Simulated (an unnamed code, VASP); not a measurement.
## Two plane-wave programs on SrTe

The input POSCAR:

```
SrTe
1.0
    0.0000000000      3.7248317955      3.7248317955
    3.7248317955      0.0000000000      3.7248317955
    3.7248317955      3.7248317955      0.0000000000
Sr Te
1 1
Direct
    0.0000000000      0.0000000000      0.0000000000
    0.2500000000      0.2500000000      0.2500000000
```

The input INCAR.step1:

```
PREC = Accurate
ENCUT = 520
ISMEAR = 0
SIGMA = 0.01
LREAL = False
LASPH = True
NELM = 100
NBANDS = 15
GGA = PE
ALGO = Normal
EDIFF = 1E-4
LWAVE = True
LCHARG = False
```

INCAR.step2

```
PREC = Accurate
ENCUT = 520
EDIFF = 1E-6
ISMEAR = 0
SIGMA = 0.01
LREAL = False
LASPH = True
NELM = 100
ALGO = Normal
ISIF = 2
LWAVE = False
LCHARG = False
METAGGA = R2SCAN
LMIXTAU = True
NBANDS = 15
ISTART = 1
```

Contents of KPOINTS:

```
regular mesh
0
Gamma
  4 4 4
```

Input for the unnamed code:

```yaml
crystal:
  lattice:
    - [0.0, 3.7248317955, 3.7248317955]
    - [3.7248317955, 0.0, 3.7248317955]
    - [3.7248317955, 3.7248317955, 0.0]
  atoms:
    - { symbol: Sr, position: [0.0, 0.0, 0.0] }
    - { symbol: Te, position: [0.25, 0.25, 0.25] }
kpoints:
  mp_grid: { grid: [4, 4, 4] }
hamiltonian:
  xc: r2scan
scf:
  occupations: { method: fixed }
  n_extra_bands: 4
output:
  forces: true
  stress: true
  eigenvalues: true
```

The cell was built by a generator and needn't be a form met in nature.

Alike in both runs: task single point; functional r2SCAN; k mesh 4 × 4 × 4; no spin polarisation.

|  | VASP | unnamed code |
| --- | --- | --- |
| version | VASP 6.6.1 | unnamed code |
| potentials or method | VASP PAW PBE potentials, release 64 (Sr_sv, Te) | plane waves, PAW |
| plane-wave cutoff (eV) | 520 | 500 |
| occupations | gaussian, width 0.01 eV | fixed |
| valence electrons in the cell | 16 | 26 |

```tsv
	VASP	unnamed code	unnamed code less VASP
gap on the k mesh at the Fermi level (eV)	3.23	3.23	-0.004
pressure (GPa)	0.0	0.0	-0.06
```

The two sets of potentials don't hold the same shells in valence.

Caveats: the PAW data sets were made with another functional, which shifts forces and pressure a little (VASP); spin-orbit coupling is left out, which moves the levels of the heavy elements. r2SCAN opens gaps a little over a GGA but as a rule still falls short of measured ones. A k mesh can miss the band edges.

Cost of the runs:

|  | unnamed code | VASP |
| --- | --- | --- |
| wall time | 1.2 s | not given |
| run on | 4 threads | 1 core |
| processor | Arm Neoverse V2 | Intel Xeon Platinum 8488C (Sapphire Rapids) |
| launch command | `dft run input.yaml --threads 4 --pin off --max-ram 3686MiB --backend cpu --events-out ev --progress --plain --runs-dir out` | `mpirun -np 1 vasp_std > vasp.out` |

Each run was timed once on a shared host, so it is rough. A run may also have computed things that aren't shown. The unnamed code was a development build.
